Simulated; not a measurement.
Method: RPBE, no spin polarisation; PAW, plane waves to 420 eV, 6×6×4 Γ-centred mesh, fermi-dirac occupations (width 0.1 eV), atoms fixed.

Computed maps in the lattice plane spanned by a (left to right, 4.40 Å, 13 points from zero) and b (bottom to top, 4.40 Å, 13 points from zero), 90° apart, at height 0.000 along c. The fields are smooth PAW ones with compensation charges, not the true ones near nuclei.

Valence density. Digits on a logarithmic scale: 0 up to 0.03 e/Å³, each further digit a factor of 1.6, 9 from 1.3 e/Å³ up:
```
9985334433589
9864333333468
6543344443345
4333467764333
4334689986433
4434799997434
4434799997434
4334689986433
4333467764333
6543344443345
9864333333468
9985334433589
9996444444699
```

ELF. Ten even steps from '0' (0.05) to '9' (0.82):
```
8995001100599
9972000000279
6520012210025
0000378873000
0001799997100
2102895598201
2102895598201
0001799997100
0000378873000
6520012210025
9972000000279
8995001100599
2896002200698
```

Q: The cell is LaIO. Which atoms lie within 0.2 Å of this plane, and where (fractions of a and b)?

A: O at (0.00, 0.00), O at (0.50, 0.50). The whole cell:
```xyz
6
Lattice="4.3960 0.0000 0.0000 0.0000 4.3960 0.0000 0.0000 0.0000 7.4201" Properties=species:S:1:pos:R:3 pbc="T T T"
La    0.0000    2.1980    1.3356
La    2.1980    0.0000    6.0845
O     0.0000    0.0000    0.0000
O     2.1980    2.1980    0.0000
I     0.0000    2.1980    4.7488
I     2.1980    0.0000    2.6712
```

Origin: a known structure type with other elements, at an estimated volume, so it need not be a known compound. Caveats: atoms or cell far from equilibrium; f levels without a U or exact exchange are poorly placed.

The run behind this (6 atoms in its input) took 46 s of wall time on 2 threads (processor not recorded). The program was a development build.
